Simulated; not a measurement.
**Ge3S, a cell with some sites substituted**

```
Ge S
1.0
     4.20744   -0.00551    0.01718
    -0.00551    4.21238    0.00882
     0.01718    0.00882    4.33777
Ge S
3 1
Direct
  0.04527 0.54368 0.52329
  0.51866 0.04150 0.50258
  0.37090 0.56344 0.99908
  0.09005 0.07029 0.01272
```

Method: r2SCAN, no spin polarisation; PAW, plane waves to 500 eV, 4×4×4 Γ-centred mesh, fermi-dirac occupations (width 0.1 eV), atoms fixed.

**Charges.** Bader charges in e: Ge +0.16 to +0.33, S -0.81. In the mean Ge gives up most and S takes most.
**Electronic structure.** It is a metal, with about 1.9 states/eV a cell as the mean within 0.25 eV of the Fermi level, mostly Ge p (67 %) and S p (20 %).
**Formation energy.** 0.65 eV an atom against the elements' usual phases (free molecules for gases, crystals otherwise, with no correction for O₂ or N₂), so at this geometry it isn't bound against them. Relaxing would lower it.
**Forces.** The largest is on Ge3: 1.15 eV/Å, components (1.06, 0.24, 0.38). It makes 129° with the line to a nearest neighbour, S4 at 2.39 Å.

Origin: a cell with some sites substituted, so it need not be a known compound. Caveats: many states at the Fermi level without spin polarisation, so a magnetic state may lie lower; the k mesh is coarse if the cell is a metal.

Time and hardware: the run behind this (4 atoms in its input) took 48 s of wall time on 2 threads (processor not recorded). The program was a development build.
